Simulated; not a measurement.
Input

```yaml
crystal:
  lattice:
    - [3.3645071155, 0.0, 0.0]
    - [-1.6822535577, 2.9137486332, 0.0]
    - [0.0, 0.0, 5.43229379]
  atoms:
    - { symbol: Tb, position: [0.3333333333, 0.6666666667, 0.25], spin: 5.906 }
    - { symbol: Tb, position: [0.6666666667, 0.3333333333, 0.75], spin: 5.906 }
hamiltonian:
  xc: lda
  pseudopotentials:
    kind: paw
    paw:
      Tb: "pseudopotentials/Tb.paw"
basis:
  ecutwfc: 420
  fft_grid_basis: typed
kpoints:
  mp_grid: { grid: [14, 14, 8], shift: [0, 0, 0] }
magnetization:
  spin_polarized: true
scf:
  occupations: { method: fermi_dirac, width: 0.05 }
output:
  stress: true
```

Terminal output

```
Warning: the record states the generating functional pbe (its physics header spells it `PBE`), which answers neither for hamiltonian.xc's functional nor for the lda family's — results may be inconsistent (PPs are generated against a specific XC)
Warning: where this run starts from atoms, the 4f shell of Tb (site 0, from 0) starts with a moment of 5.55 μB, by Hund's first rule and in the place of the 5.91 μB that the deck gives it, the electrons of either spin spread evenly over its orbitals. The first iterations hold it so, then one of them chooses the order of the orbitals in the run's own bands; that SCF has its whole band count from the start. From atoms the spins of two such shells start parallel, and a state with them opposed can lie lower; the other sense is tried behind the close alone, where the run goes by scf.lower_state_search: standard or full and nothing bars that. To start from spheres of the given moment, with no order chosen, type scf.initial_density.shell_occupations: []
Warning: where this run starts from atoms, the 4f shell of Tb (site 1, from 0) starts with a moment of 5.55 μB, by Hund's first rule and in the place of the 5.91 μB that the deck gives it, the electrons of either spin spread evenly over its orbitals. The first iterations hold it so, then one of them chooses the order of the orbitals in the run's own bands; that SCF has its whole band count from the start. From atoms the spins of two such shells start parallel, and a state with them opposed can lie lower; the other sense is tried behind the close alone, where the run goes by scf.lower_state_search: standard or full and nothing bars that. To start from spheres of the given moment, with no order chosen, type scf.initial_density.shell_occupations: []
Engine: dft, aarch64-unknown-linux-gnu
Pseudopotentials: kind: paw
Pseudopotential: Tb, paw, valence charge 19, recommended cutoff 420 eV (normal) 
Functional definition: SPW92
  exchange = slater_x
  correlation = pw_c
Crystal: 2 atoms, lattice volume = 53.255 Å³
Basis set: ecut = 420 eV, 1087 PW (Γ)
Bands: 30, of which v1, the nominal top of the filled ones, is band 19 counted from 1 (18 counted from 0)
Symmetry: 24 space group operations
Space group: P63/mmc (ITA 194), of the structure as read, at distance tolerance 3.8e-5 Å
Magnetic group: BNS 194.263 (UNI 1493), of the structure as read, at distance tolerance 3.8e-5 Å
k-points: 120 of 1568
Non-local potential: Tb, projectors of the file, l = 0: 3, l = 1: 2, l = 2: 2, l = 3: 3
PAW form: soft (Blöchl's): semilocal exchange-correlation on the pseudo side does not see the compensation charge
PAW frozen core: Tb, regenerated for the run's functional, and the local potential with it (the file was generated under x = pbe(κ = 0.804, μ = 0.2195149727645171), c = pbe(β = 0.06672455060314922))
PAW one-centre angular grid: Tb, 590 points (default); XC on 64 Gauss nodes
Initial density: superposition of atomic densities (chi_scale 0.1, normalization cell)
Initial wavefunctions: pseudopotential atomic-orbital guess
Functional: x = slater, c = lda
SCF iter   1: F=—  HF=-19470.434138 eV  |F-HF|=—  |Δ(HF+E_count)|=         —  Δρ=4.14e-2 (↑8.32e-3 ↓4.14e-2)  dr2=1.04e0  dr2_m=1.52e-1  M=11.408 μB ∫|m|=11.411 μB  β_m=0.30  ethr=3.10e-3  ⟨swp⟩=5.7  Hψ=29143  notcnv=0  defer=35
spin=Collinear: Kerker preconditioning applied to the charge; magnetization (m = ρ↑ − ρ↓) channel mixes plain (no charge-response kernel on spin).
SCF iter   2: F=—  HF=-19469.170768 eV  |F-HF|=—  |Δ(HF+E_count)|=    1.26e0  Δρ=3.06e-2 (↑4.00e-3 ↓3.06e-2)  dr2=4.49e-1  dr2_m=1.23e-1  M=11.461 μB ∫|m|=11.463 μB  β_m=0.65  ethr=2.74e-3  ⟨swp⟩=2.6  Hψ=14693  notcnv=0  defer=14
SCF iter   3: F=—  HF=-19469.093288 eV  |F-HF|=—  |Δ(HF+E_count)|=   7.75e-2  Δρ=2.06e-2 (↑8.11e-3 ↓2.06e-2)  dr2=3.79e-1  dr2_m=2.04e-2  M=11.646 μB ∫|m|=11.648 μB  β_m=0.56  ethr=1.18e-3  ⟨swp⟩=3.3  Hψ=15547  notcnv=0  defer=14
SCF iter   4: F=—  HF=-19467.562117 eV  |F-HF|=—  |Δ(HF+E_count)|=    1.53e0  Δρ=4.38e-3 (↑2.75e-3 ↓4.38e-3)  dr2=1.08e-2  dr2_m=4.35e-3  M=11.741 μB ∫|m|=11.742 μB  β_m=0.78  ethr=9.99e-4  ⟨swp⟩=3.2  Hψ=17081  notcnv=0  defer=14
SCF iter   5: F=—  HF=-19467.415832 eV  |F-HF|=—  |Δ(HF+E_count)|=   1.46e-1  Δρ=1.39e-3 (↑1.39e-3 ↓9.00e-4)  dr2=3.67e-4  dr2_m=5.10e-4  M=11.818 μB ∫|m|=11.818 μB  β_m=0.89  ethr=2.84e-5  ⟨swp⟩=2.8  Hψ=16453  notcnv=0  defer=32
SCF iter   6: F=—  HF=-19467.415138 eV  |F-HF|=—  |Δ(HF+E_count)|=         —  Δρ=4.32e-3 (↑2.60e-4 ↓4.32e-3)  dr2=1.42e-3  dr2_m=2.27e-3  M=11.860 μB ∫|m|=11.860 μB  β_m=0.89  ethr=9.66e-7  ⟨swp⟩=2.5  Hψ=13497  notcnv=0  defer=33
Mixer restart at iter 6: flushing history
iteration 6: the lowest order of the open f orbitals that was found in this iteration's bands is taken; no other order was found there
SCF iter   7: F=—  HF=-19467.431078 eV  |F-HF|=—  |Δ(HF+E_count)|=         —  Δρ=7.29e-3 (↑9.43e-4 ↓7.29e-3)  dr2=2.08e-2  dr2_m=6.66e-3  M=11.950 μB ∫|m|=11.950 μB  β_m=0.89  ethr=9.66e-7  ⟨swp⟩=2.5  Hψ=13576  notcnv=0  defer=33
Mixer restart at iter 7: flushing history
SCF iter   8: F=—  HF=-19467.435511 eV  |F-HF|=—  |Δ(HF+E_count)|=         —  Δρ=3.51e-3 (↑2.73e-3 ↓3.51e-3)  dr2=1.30e-2  dr2_m=1.24e-4  M=11.929 μB ∫|m|=11.929 μB  β_m=0.89  ethr=9.66e-7  ⟨swp⟩=4.5  Hψ=23075  notcnv=0  defer=33
Mixer restart at iter 8: flushing history
SCF iter   9: F=—  HF=-19467.453148 eV  |F-HF|=—  |Δ(HF+E_count)|=   1.76e-2  Δρ=4.44e-3 (↑4.44e-3 ↓3.18e-3)  dr2=2.24e-2  dr2_m=2.17e-4  M=11.930 μB ∫|m|=11.930 μB  β_m=0.46  ethr=9.66e-7  ⟨swp⟩=4.9  Hψ=26828  notcnv=0  defer=49
SCF iter  10: F=—  HF=-19467.430639 eV  |F-HF|=—  |Δ(HF+E_count)|=   2.25e-2  Δρ=1.26e-3 (↑1.26e-3 ↓2.53e-4)  dr2=8.87e-4  dr2_m=1.50e-4  M=11.925 μB ∫|m|=11.925 μB  β_m=0.46  ethr=9.66e-7  ⟨swp⟩=3.0  Hψ=19707  notcnv=0  defer=49
SCF iter  11: F=—  HF=-19467.430192 eV  |F-HF|=—  |Δ(HF+E_count)|=   4.47e-4  Δρ=5.53e-4 (↑3.67e-4 ↓5.53e-4)  dr2=6.95e-5  dr2_m=9.53e-5  M=11.901 μB ∫|m|=11.901 μB  β_m=0.74  ethr=9.66e-7  ⟨swp⟩=2.0  Hψ=14264  notcnv=0  defer=48
SCF iter  12: F=—  HF=-19467.430109 eV  |F-HF|=—  |Δ(HF+E_count)|=   8.34e-5  Δρ=2.47e-4 (↑1.77e-4 ↓2.47e-4)  dr2=4.41e-5  dr2_m=1.57e-6  M=11.879 μB ∫|m|=11.879 μB  β_m=0.87  ethr=1.83e-7  ⟨swp⟩=3.1  Hψ=15282  notcnv=0  defer=47
SCF iter  13: F=—  HF=-19467.430298 eV  |F-HF|=—  |Δ(HF+E_count)|=   1.89e-4  Δρ=6.83e-5 (↑5.51e-5 ↓6.83e-5)  dr2=4.67e-6  dr2_m=1.08e-6  M=11.888 μB ∫|m|=11.888 μB  β_m=0.93  ethr=1.16e-7  ⟨swp⟩=2.1  Hψ=13470  notcnv=0  defer=47
SCF iter  14: F=—  HF=-19467.430298 eV  |F-HF|=—  |Δ(HF+E_count)|=   2.99e-7  Δρ=1.31e-5 (↑1.31e-5 ↓1.29e-5)  dr2=2.12e-7  dr2_m=4.75e-9  M=11.888 μB ∫|m|=11.888 μB  β_m=0.97  ethr=1.23e-8  ⟨swp⟩=2.2  Hψ=11793  notcnv=0  defer=47
SCF iter  15: F=—  HF=-19467.430299 eV  |F-HF|=—  |Δ(HF+E_count)|=   6.34e-7  Δρ=3.13e-6 (↑2.16e-6 ↓3.13e-6)  dr2=1.22e-8  dr2_m=1.49e-9  M=11.889 μB ∫|m|=11.889 μB  β_m=0.96  ethr=5.58e-10  ⟨swp⟩=2.0  Hψ=13165  notcnv=0  defer=47
SCF iter  16: F=-19467.430299 eV  HF=-19467.430299 eV  |F-HF|=9.92e-8  |Δ(HF+E_count)|=   8.92e-9  Δρ=1.55e-5 (↑1.98e-6 ↓1.55e-5)  dr2=9.17e-8  dr2_m=3.11e-8  M=11.889 μB ∫|m|=11.889 μB  ethr=3.22e-11  ⟨swp⟩=2.7  Hψ=25572  notcnv=0
SCF 1 converged in 16 iterations: F = -19467.430299 eV  dr2 = 9.17e-8
SCF converged after 16 iterations
Magnetization: 11.8885 μB (24.9443 up, 13.0557 down)
Absolute magnetization: 11.8885 μB (∫|ρ↑−ρ↓|, with the PAW one-centre terms)
Spin contamination: 0.1882 ħ² per cell (⟨S²⟩ above its minimum at these occupations)
Per-site moments (μB) at R_I (Å): [(5.905834429440143, 1.3774508843592816), (5.905834429440141, 1.3774508843592816)]
Free energy (F): -19467.430299 eV
Harris-Foulkes:  -19467.430299 eV  (|F-HF|=9.92e-8)
Internal energy: -19467.313943 eV  (E = F + TS)
E sigma→0 (E₀):  -19467.372121 eV
Entropy (-TS):   -0.116356 eV (-58.178 meV/atom)
Fermi energy:    14.845875 eV
--- Per-component energies (eV) ---
  E_band       = 61.778696
  E_kinetic    = 717.173117
  E_local      = -5204.563831  (includes V_loc(G=0)·N_el)
  E_nonlocal   = 1334.950001
  E_hartree    = 2099.068658
  E_xc         = -379.414968
  E_vxc        = -414.420437  (∫ρ·V_xc dr)
  E_paw        = -13009.760673  (= ΣΔE_a)
  E_vpaw       = -569.469913  (= ΣTr[D̂ρ^β])
  E_aug_tail   = -0.000009  (compensation charges beyond the density's cutoff)
  E_ewald      = -5027.620779
  E_core_change = 2.854542  (= ΣΔE_core)
  E_smearing   = -0.116356  (= −TS)
  E_closure    = -0.000000  (closes the sum)
  Σ components = -19467.430299   (vs F -19467.430299, Δ=0.00e0)
--- Stress (GPa, compression-positive) ---
       -0.017536      -0.000000       0.000000
       -0.000000      -0.017536       0.000000
        0.000000       0.000000      -0.001394
  P = ⅓ Tr σ = -0.0122 GPa (-0.122 kbar)
```

The f occupation was not exhaustively searched.

Time and hardware: the run behind this (2 atoms in its input) needed 59 s on 4 threads (processor not recorded). The program was a development build.
